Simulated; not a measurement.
**A defect in a wire: Au wire along [100], 4 atoms a period, Pd in place of one Au**

Wanted: the relaxed defect and the transmission past it, beside the channels of the perfect wire.

Main program and level: unnamed code; DFT PBE, plane waves, PAW; relaxation of a wire's period, in the first sound run; inputs show where later runs differ.

## 1. The starting structure

The cell holds 4 atoms: 4 Au. Cell: a = 8.880 Å, b = 8.880 Å, c = 4.160 Å, α = 90.0°, β = 90.0°, γ = 90.0°. Vacuum lies along a and b. The structure's axis is c.

## 2. Relaxing the period

Band widths follow the bond lengths, so the wire is relaxed first. The atoms and the third cell vector are free; the box across stays fixed as vacuum. A Fermi-Dirac smearing is set since the result may be a metal. The pressure printed is a third of the stress's trace over the whole box, vacuum included; only the stress along the axis is relaxed.

The input, input.yaml:

```yaml
crystal:
  lattice:
    - [8.88, 0.0, 0.0]
    - [0.0, 8.88, 0.0]
    - [0.0, 0.0, 4.16]
  atoms:
    - { symbol: Au, position: [0.382882883, 0.382882883, 0.0] }
    - { symbol: Au, position: [0.617117117, 0.617117117, 0.0] }
    - { symbol: Au, position: [0.382882883, 0.617117117, 0.5] }
    - { symbol: Au, position: [0.617117117, 0.382882883, 0.5] }
kpoints:
  mp_grid: { grid: [1, 1, 20] }
scf:
  occupations: { method: fermi_dirac, width: 0.05 }
hamiltonian:
  xc: pbe
relax:
  cell: { fix: [a, b, alpha, beta, gamma] }
  max_steps: 60
```

Started as:

```
dft run input.yaml --threads 8 --pin off --max-ram 16384MiB --backend cpu --events-out ev --progress --plain --runs-dir out
```

Numbers of over 12 decimals in the logs are rounded to 6 here.

Output:

```text
Engine: dft, aarch64-unknown-linux-gnu
Pseudopotentials: kind: paw
Pseudopotential: Au, paw, valence charge 19, recommended cutoff 420 eV (normal), Au.paw
Functional definition: PBE
  parameter kappa = 0.804
  parameter beta = 0.066725
  exchange = pbe_x(kappa = kappa, mu = beta*pi^2/3)
  correlation = pbe_c(beta = beta)
Crystal: 4 atoms, lattice volume = 328.034 Å³
Basis set: ecut = 420 eV, 6381 PW (Γ), exchange–correlation on 120×120×60 points (8 copies of the dense FFT grid, shifted against one another)
Bands: 46, of which v1, the nominal top of the filled ones, is band 38 counted from 1 (37 counted from 0)
Symmetry: 16 space group operations
Space group: P42/mcm (ITA 132), of the structure as read, at distance tolerance 6.9e-5 Å
k-points: 11 of 20
Non-local potential: Au, projectors of the file, l = 0: 3, l = 1: 2, l = 2: 2, l = 3: 1
PAW form: soft (Blöchl's): semilocal exchange-correlation on the pseudo side does not see the compensation charge
PAW one-centre angular grid: Au, 590 points (default); XC on 64 Gauss nodes
Initial density: superposition of atomic densities (neutral atoms: chi_scale 0, normalization atom), corrected by the library's trained network
Initial wavefunctions: pseudopotential atomic-orbital guess
Functional: x = pbe(κ = 0.804, μ = 0.219515), c = pbe(β = 0.066725)
SCF iter   1: F=—  HF=-52592.458095 eV  |F-HF|=—  |Δ(HF+E_count)|=         —  Δρ=3.18e-3  dr2=7.73e-2  ethr=1.77e-3  ⟨swp⟩=6.4  Hψ=2034  notcnv=0  defer=1
preconditioner: auto → LDOS  [metal: Δε(μ)=0.098 eV  Ē_g=6.222 eV  σ=0.050 eV  W_gap=0.44  n_scr=54 (ndim 8)  ℏωp=13.6 eV  f_vac=0.621  D(μ)=2.95/eV (n_scr^D=8)  β→1.0]
SCF iter   2: F=—  HF=-52592.463695 eV  |F-HF|=—  |Δ(HF+E_count)|=   5.60e-3  Δρ=3.43e-3  dr2=7.25e-2  ethr=1.02e-4  ⟨swp⟩=3.6  Hψ=1193  notcnv=0  defer=19
SCF iter   3: F=—  HF=-52592.447251 eV  |F-HF|=—  |Δ(HF+E_count)|=   1.64e-2  Δρ=4.99e-4  dr2=8.95e-4  ethr=9.54e-5  ⟨swp⟩=2.0  Hψ=798  notcnv=0  defer=19
SCF iter   4: F=—  HF=-52592.447480 eV  |F-HF|=—  |Δ(HF+E_count)|=   2.29e-4  Δρ=1.72e-4  dr2=1.65e-4  ethr=1.18e-6  ⟨swp⟩=2.0  Hψ=774  notcnv=0  defer=19
SCF iter   5: F=—  HF=-52592.447482 eV  |F-HF|=—  |Δ(HF+E_count)|=   1.91e-6  Δρ=8.10e-5  dr2=2.50e-5  ethr=2.17e-7  ⟨swp⟩=2.0  Hψ=731  notcnv=0  defer=19
SCF iter   6: F=—  HF=-52592.447437 eV  |F-HF|=—  |Δ(HF+E_count)|=   4.47e-5  Δρ=2.28e-5  dr2=1.58e-6  ethr=3.29e-8  ⟨swp⟩=2.5  Hψ=855  notcnv=0  defer=19
SCF iter   7: F=-52592.447438 eV  HF=-52592.447438 eV  |F-HF|=4.27e-8  |Δ(HF+E_count)|=   5.97e-7  Δρ=3.52e-6  dr2=4.52e-8  ethr=1.32e-10  ⟨swp⟩=3.0  Hψ=2150  notcnv=0
SCF 1 converged in 7 iterations: F = -52592.447438 eV  dr2 = 4.52e-8
  greatest PAW one-centre occupation: 1.000 electrons in one spin orbital (limit 2), on the Au atom at site 3 (counted from 0), in its partial waves of l = 0
relax step   1: F+E_penalty+E_count = -52592.44743806 eV  Δ(F+E_penalty+E_count) = +0.000e0 eV  max|allowed force component| = 7.533e-1 eV/Å  Δτ_max = 0.0000 Å  P = -2.138 GPa  Ω = 328.034 Å³  fix = [a, b, alpha, beta, gamma]  reactions: a -1.449, b -1.449 GPa  (7 SCF iters, dr2 threshold 1.00e-7 eV, accepted)
Crystal: 4 atoms, lattice volume = 312.048 Å³
Basis set: ecut = 420 eV, 6101 PW (Γ), exchange–correlation on 120×120×60 points (8 copies of the dense FFT grid, shifted against one another)
Initial density: handed on by an earlier stage of this run
Initial wavefunctions: those handed on with the density
iter 1 solved again at ethr=1.46e-4 eV; its pass at ethr=3.10e-3 eV (dr2=1.11e-1 eV) is discarded
SCF iter   1: F=—  HF=-52592.768463 eV  |F-HF|=—  |Δ(HF+E_count)|=         —  Δρ=5.19e-3  dr2=1.11e-1  ethr=1.46e-4  ⟨swp⟩=2.2  Hψ=2527  notcnv=0
preconditioner: auto → LDOS  [insulator: Δε(μ)=0.165 eV  Ē_g=6.777 eV  σ=0.050 eV  W_gap=0.62  n_scr=54 (ndim 8)  ℏωp=13.9 eV  f_vac=0.638  D(μ)=2.28/eV (n_scr^D=8)  ε∞_Penn≈5.2  β→1.0]
SCF iter   2: F=—  HF=-52592.774292 eV  |F-HF|=—  |Δ(HF+E_count)|=   5.83e-3  Δρ=5.43e-3  dr2=1.34e-1  ethr=1.46e-4  ⟨swp⟩=3.4  Hψ=1189  notcnv=0
SCF iter   3: F=—  HF=-52592.742518 eV  |F-HF|=—  |Δ(HF+E_count)|=   3.18e-2  Δρ=8.01e-4  dr2=1.09e-3  ethr=1.46e-4  ⟨swp⟩=2.3  Hψ=855  notcnv=0  defer=12
SCF iter   4: F=—  HF=-52592.742535 eV  |F-HF|=—  |Δ(HF+E_count)|=   1.71e-5  Δρ=3.05e-4  dr2=4.20e-4  ethr=1.44e-6  ⟨swp⟩=2.0  Hψ=984  notcnv=0  defer=12
SCF iter   5: F=—  HF=-52592.742433 eV  |F-HF|=—  |Δ(HF+E_count)|=   1.02e-4  Δρ=8.44e-5  dr2=3.13e-5  ethr=5.53e-7  ⟨swp⟩=2.0  Hψ=737  notcnv=0  defer=12
SCF iter   6: F=—  HF=-52592.742540 eV  |F-HF|=—  |Δ(HF+E_count)|=   1.07e-4  Δρ=2.44e-5  dr2=1.79e-6  ethr=4.12e-8  ⟨swp⟩=2.0  Hψ=726  notcnv=0  defer=12
SCF iter   7: F=-52592.742540 eV  HF=-52592.742540 eV  |F-HF|=2.52e-8  |Δ(HF+E_count)|=   6.46e-8  Δρ=4.25e-6  dr2=1.94e-8  ethr=5.26e-10  ⟨swp⟩=5.0  Hψ=1754  notcnv=0
SCF 2 converged in 7 iterations: F = -52592.742540 eV  dr2 = 1.94e-8
relax step   2: F+E_penalty+E_count = -52592.74254000 eV  Δ(F+E_penalty+E_count) = -2.951e-1 eV  max|allowed force component| = 7.855e-1 eV/Å  Δτ_max = 0.1260 Å  P = +1.075 GPa  Ω = 312.048 Å³  energy of the carried Pulay correction = +1.163e-3 eV  fix = [a, b, alpha, beta, gamma]  reactions: a +1.620, b +1.620 GPa  (7 SCF iters, dr2 threshold 4.00e-7 eV, accepted)
Crystal: 4 atoms, lattice volume = 304.058 Å³
Basis set: ecut = 420 eV, 5949 PW (Γ), exchange–correlation on 120×120×60 points (8 copies of the dense FFT grid, shifted against one another)
iter 1 solved again at ethr=3.56e-5 eV; its pass at ethr=3.10e-3 eV (dr2=2.71e-2 eV) is discarded
SCF iter   1: F=—  HF=-52592.966193 eV  |F-HF|=—  |Δ(HF+E_count)|=         —  Δρ=2.68e-3  dr2=2.74e-2  ethr=3.56e-5  ⟨swp⟩=2.5  Hψ=2504  notcnv=0
preconditioner: auto → LDOS  [insulator: Δε(μ)=0.241 eV  Ē_g=6.782 eV  σ=0.050 eV  W_gap=0.72  n_scr=54 (ndim 8)  ℏωp=14.1 eV  f_vac=0.624  D(μ)=1.86/eV (n_scr^D=8)  ε∞_Penn≈5.3  β→1.0]
SCF iter   2: F=—  HF=-52592.977408 eV  |F-HF|=—  |Δ(HF+E_count)|=   1.12e-2  Δρ=2.79e-3  dr2=6.77e-2  ethr=3.56e-5  ⟨swp⟩=3.5  Hψ=1326  notcnv=0  recentre
SCF iter   3: F=—  HF=-52592.961177 eV  |F-HF|=—  |Δ(HF+E_count)|=   1.62e-2  Δρ=6.53e-4  dr2=1.21e-3  ethr=3.56e-5  ⟨swp⟩=2.6  Hψ=963  notcnv=0
SCF iter   4: F=—  HF=-52592.961089 eV  |F-HF|=—  |Δ(HF+E_count)|=   8.79e-5  Δρ=1.37e-4  dr2=5.91e-5  ethr=1.59e-6  ⟨swp⟩=2.0  Hψ=789  notcnv=0
SCF iter   5: F=—  HF=-52592.961054 eV  |F-HF|=—  |Δ(HF+E_count)|=   3.50e-5  Δρ=2.66e-5  dr2=2.17e-6  ethr=7.77e-8  ⟨swp⟩=2.2  Hψ=776  notcnv=0
[...]
relax step   5: F+E_penalty+E_count = -52593.35882529 eV  Δ(F+E_penalty+E_count) = -2.210e-1 eV  max|allowed force component| = 1.514e-1 eV/Å  Δτ_max = 0.0456 Å  P = -0.292 GPa  Ω = 272.344 Å³  energy of the carried Pulay correction = +4.321e-3 eV  fix = [a, b, alpha, beta, gamma]  reactions: a +0.506, b +0.506 GPa  (6 SCF iters, dr2 threshold 4.00e-7 eV, accepted)
relax step   6: F+E_penalty+E_count = -52593.63906685 eV  Δ(F+E_penalty+E_count) = -2.802e-1 eV  max|allowed force component| = 2.766e-1 eV/Å  Δτ_max = 0.0502 Å  P = -0.258 GPa  Ω = 256.311 Å³  energy of the carried Pulay correction = +5.719e-3 eV  fix = [a, b, alpha, beta, gamma]  reactions: a +0.925, b +0.925 GPa  (6 SCF iters, dr2 threshold 4.00e-7 eV, accepted)
relax step   7: F+E_penalty+E_count = -52594.00910600 eV  Δ(F+E_penalty+E_count) = -3.700e-1 eV  max|allowed force component| = 3.316e-1 eV/Å  Δτ_max = 0.0552 Å  P = -0.053 GPa  Ω = 239.910 Å³  energy of the carried Pulay correction = +7.231e-3 eV  fix = [a, b, alpha, beta, gamma]  reactions: a +1.190, b +1.190 GPa  (6 SCF iters, dr2 threshold 4.00e-7 eV, accepted)
relax step   8: F+E_penalty+E_count = -52594.36198928 eV  Δ(F+E_penalty+E_count) = -3.529e-1 eV  max|allowed force component| = 3.959e-1 eV/Å  Δτ_max = 0.0610 Å  P = +0.528 GPa  Ω = 223.737 Å³  energy of the carried Pulay correction = +8.809e-3 eV  fix = [a, b, alpha, beta, gamma]  reactions: a +1.569, b +1.569 GPa  (6 SCF iters, dr2 threshold 4.00e-7 eV, accepted)
relax step   9: F+E_penalty+E_count = -52594.41234330 eV  Δ(F+E_penalty+E_count) = -5.035e-2 eV  max|allowed force component| = 9.832e-2 eV/Å  Δτ_max = 0.0909 Å  P = +1.942 GPa  Ω = 208.061 Å³  energy of the carried Pulay correction = +1.043e-2 eV  fix = [a, b, alpha, beta, gamma]  reactions: a +0.625, b +0.625 GPa  (6 SCF iters, dr2 threshold 4.00e-7 eV, accepted)
relax step  10: F+E_penalty+E_count = -52594.48771316 eV  Δ(F+E_penalty+E_count) = -7.537e-2 eV  max|allowed force component| = 1.345e-1 eV/Å  Δτ_max = 0.0023 Å  P = -0.642 GPa  Ω = 217.432 Å³  energy of the carried Pulay correction = +9.450e-3 eV  fix = [a, b, alpha, beta, gamma]  reactions: a -0.263, b -0.263 GPa  (6 SCF iters, dr2 threshold 4.00e-7 eV, accepted)
relax step  11: F+E_penalty+E_count = -52594.50292495 eV  Δ(F+E_penalty+E_count) = -1.521e-2 eV  max|allowed force component| = 6.354e-3 eV/Å  Δτ_max = 0.0127 Å  P = +0.109 GPa  Ω = 215.358 Å³  energy of the carried Pulay correction = +9.664e-3 eV  fix = [a, b, alpha, beta, gamma]  reactions: a +0.213, b +0.213 GPa  (5 SCF iters, dr2 threshold 4.00e-7 eV, accepted)
relax step  12: F+E_penalty+E_count = -52594.50299919 eV  Δ(F+E_penalty+E_count) = -7.425e-5 eV  max|allowed force component| = 2.179e-3 eV/Å  Δτ_max = 0.0007 Å  P = +0.165 GPa  Ω = 215.189 Å³  energy of the carried Pulay correction = +9.681e-3 eV  fix = [a, b, alpha, beta, gamma]  reactions: a +0.244, b +0.244 GPa  (5 SCF iters, dr2 threshold 2.44e-8 eV, accepted)
Basis set: ecut = 420 eV, 4209 PW (Γ), exchange–correlation on 120×120×40 points (8 copies of the dense FFT grid, shifted against one another)
Initial wavefunctions: pseudopotential atomic-orbital guess (no wavefunctions were taken with the density)
iter 1 solved again at ethr=4.00e-7 eV; its pass at ethr=3.10e-3 eV (dr2=3.04e-4 eV) is discarded
SCF iter   1: F=—  HF=-52594.499055 eV  |F-HF|=—  |Δ(HF+E_count)|=         —  Δρ=2.69e-4  dr2=2.09e-5  ethr=4.00e-7  ⟨swp⟩=3.2  Hψ=3388  notcnv=0
preconditioner: auto → LDOS  [insulator: Δε(μ)=0.399 eV  Ē_g=7.586 eV  σ=0.050 eV  W_gap=0.75  n_scr=36 (ndim 8)  ℏωp=16.8 eV  f_vac=0.549  D(μ)=1.51/eV (n_scr^D=8)  ε∞_Penn≈5.9  β→1.0]
SCF iter   2: F=—  HF=-52594.499139 eV  |F-HF|=—  |Δ(HF+E_count)|=   8.37e-5  Δρ=5.28e-5  dr2=3.66e-6  ethr=2.74e-8  ⟨swp⟩=2.0  Hψ=967  notcnv=0
SCF iter   3: F=—  HF=-52594.498997 eV  |F-HF|=—  |Δ(HF+E_count)|=   1.41e-4  Δρ=3.03e-5  dr2=1.95e-6  ethr=4.82e-9  ⟨swp⟩=2.0  Hψ=925  notcnv=0
SCF iter   4: F=—  HF=-52594.498997 eV  |F-HF|=—  |Δ(HF+E_count)|=   5.21e-7  Δρ=9.26e-6  dr2=1.83e-7  ethr=2.57e-9  ⟨swp⟩=2.4  Hψ=803  notcnv=0
SCF iter   5: F=—  HF=-52594.498997 eV  |F-HF|=—  |Δ(HF+E_count)|=   4.57e-8  Δρ=2.41e-6  dr2=3.28e-8  ethr=2.41e-10  ⟨swp⟩=2.1  Hψ=782  notcnv=0
SCF iter   6: F=—  HF=-52594.498997 eV  |F-HF|=—  |Δ(HF+E_count)|=   8.04e-9  Δρ=3.68e-7  dr2=3.05e-10  ethr=4.31e-11  ⟨swp⟩=2.0  Hψ=747  notcnv=0
SCF iter   7: F=-52594.498997 eV  HF=-52594.498997 eV  |F-HF|=1.46e-11  |Δ(HF+E_count)|=  8.73e-11  Δρ=6.59e-8  dr2=6.96e-12  ethr=1.00e-12  ⟨swp⟩=5.6  Hψ=2042  notcnv=0
SCF 13 converged in 7 iterations: F = -52594.498997 eV  dr2 = 6.96e-12
relax step  13: F+E_penalty+E_count = -52594.49899674 eV  Δ(F+E_penalty+E_count) = +4.002e-3 eV  max|allowed force component| = 2.581e-3 eV/Å  Δτ_max = 0.0000 Å  P = +0.161 GPa  Ω = 215.189 Å³  fix = [a, b, alpha, beta, gamma]  reactions: a +0.242, b +0.242 GPa  stress off target by 8.46e-4 GPa on what of the cell is left free  SCF on the basis re-selected at this cell (its energy is not comparable with the rows above)  (7 SCF iters)
basis re-selected at this cell: Δ(F+E_penalty+E_count) = +4.002e-3 eV, ΔP = -0.005 GPa vs the last step (what re-selecting the basis moved, of the pressure what is left beyond the Pulay correction that the steps carried, after the strain that the cell walked since its last selection, with what the two solves' SCF thresholds leave and, on support functions, any second-order correction that the steps lacked; it is no measure of the basis error at this ecutwfc). The dense FFT grid was sized anew with the basis: this SCF ran on 60×60×20 points, the steps before it on 60×60×30, so part of this shift can come from that change (see relax.cell in the input reference). [rest of the remark cut]
SCF converged after 7 iterations
Free energy (F): -52594.498997 eV
Harris-Foulkes:  -52594.498997 eV  (|F-HF|=1.46e-11)
Internal energy: -52594.487554 eV  (E = F + TS)
E sigma→0 (E₀):  -52594.493276 eV
Entropy (-TS):   -0.011442 eV (-2.861 meV/atom)
Fermi energy:    2.929884 eV
--- Per-component energies (eV) ---
  E_band       = -2095.870677
  E_kinetic    = 2420.418558
  E_local      = -25298.785711  (includes V_loc(G=0)·N_el)
  E_nonlocal   = 298.836566
  E_hartree    = 11514.626434
  E_xc         = -907.571557
  E_vxc        = -1094.240045  (∫ρ·V_xc dr)
  E_paw        = -38829.479721  (= ΣΔE_a)
  E_vpaw       = -1451.358856  (= ΣTr[D̂ρ^β])
  E_aug_tail   = 0.005708  (compensation charges beyond the density's cutoff)
  E_ewald      = -1792.537832
  E_smearing   = -0.011442  (= −TS)
  E_closure    = 0.000000  (closes the sum)
  Σ components = -52594.498997   (vs F -52594.498997, Δ=0.00e0)
--- Forces (eV/Å), atoms counted from 1 ---
  atom   1  Au    -0.00258060    -0.00258060     0.00000000
  atom   2  Au     0.00258060     0.00258060     0.00000000
  atom   3  Au    -0.00258060     0.00258060     0.00000000
  atom   4  Au     0.00258060    -0.00258060     0.00000000
  max |Σ_I F_I| component: 0.00e0 eV/Å
--- Stress (GPa, compression-positive) ---
        0.241564       0.000000       0.000000
        0.000000       0.241564       0.000000
        0.000000       0.000000      -0.000846
  P = ⅓ Tr σ = 0.1608 GPa (1.608 kbar)
--- Relaxed structure (12 steps of the walk, 12 accepted, 1 SCFs on fresh bases) ---
  F+E_penalty+E_count = -52594.49899674 eV   max|allowed force component| = 2.581e-3 eV/Å   (the final SCF, on the basis selected at the relaxed cell)
  cell:  # Å, volume = 215.1889 Å³
    - [8.88, 0.0, 0.0]
    - [0.0, 8.88, 0.0]
    - [0.0, 0.0, 2.728940]
  atoms:
    - { symbol: Au, position: [0.359563, 0.359563, 0.0] }
    - { symbol: Au, position: [0.640437, 0.640437, 0.0] }
    - { symbol: Au, position: [0.359563, 0.640437, 0.5] }
    - { symbol: Au, position: [0.640437, 0.359563, 0.5] }
```

Elapsed: 11 s, on 8 threads of Arm Neoverse V2, shared host; peak memory 0.91 GiB.

The steps of the relaxation:

```tsv
step	energy less that of the first step (eV)	largest force component (eV/Å)	pressure (GPa)	volume (Å³)
1	0.0000	0.7533	-2.14	328.03
2	-0.2951	0.7855	1.07	312.05
3	-0.5136	0.0034	-0.48	304.06
4	-0.6904	0.0825	-0.42	288.32
5	-0.9114	0.1514	-0.29	272.34
6	-1.1916	0.2766	-0.26	256.31
7	-1.5617	0.3316	-0.05	239.91
8	-1.9146	0.3959	0.53	223.74
9	-1.9649	0.0983	1.94	208.06
10	-2.0403	0.1345	-0.64	217.43
11	-2.0555	0.0064	0.11	215.36
12	-2.0556	0.0022	0.17	215.19
13*	-2.0516	0.0026	0.16	215.19
```

Relaxation steps marked * repeat the geometry before them on a plane-wave basis chosen anew for their cell, so energy and pressure can jump there.

The run keeps the 16 symmetry operations that it works with, so distortions that break them were not tested.

```tsv
cell as run	before	after	change
c (Å)	4.160	2.729	-34.4 %
```

The atoms that moved most (Å, along periodic axes as changes of fractional coordinates times the final cell, across vacuum about the mean position):

```tsv
atom	dx	dy	dz	length
Au1	-0.207	-0.207	0.000	0.293
Au2	0.207	0.207	0.000	0.293
Au3	-0.207	0.207	0.000	0.293
Au4	0.207	-0.207	0.000	0.293
```

This step gave:

| Property | Result |
| --- | --- |
| energy at zero smearing | -52594.4933 eV |
| cell length along the wire | 2.729 Å |

The cell's length comes to 2.729 Å with spin left out. That is -34 % against the start, more than a small adjustment. 6 contacts a cell pass between under 1.1 and over 1.27 times the sum of covalent radii, so the wire has rearranged from the shape that names it.

[end of part 1 of 3]

[Logs are printed without paths, hosts, clocks, repeated set-up lines and the standing remarks that a program may print on its own settings, such as how far it seeks lower states.]

[Hosts, paths, dates, database ids (printed as entryN), source tags and the programs' standing remarks are cut or masked in the printed files.]
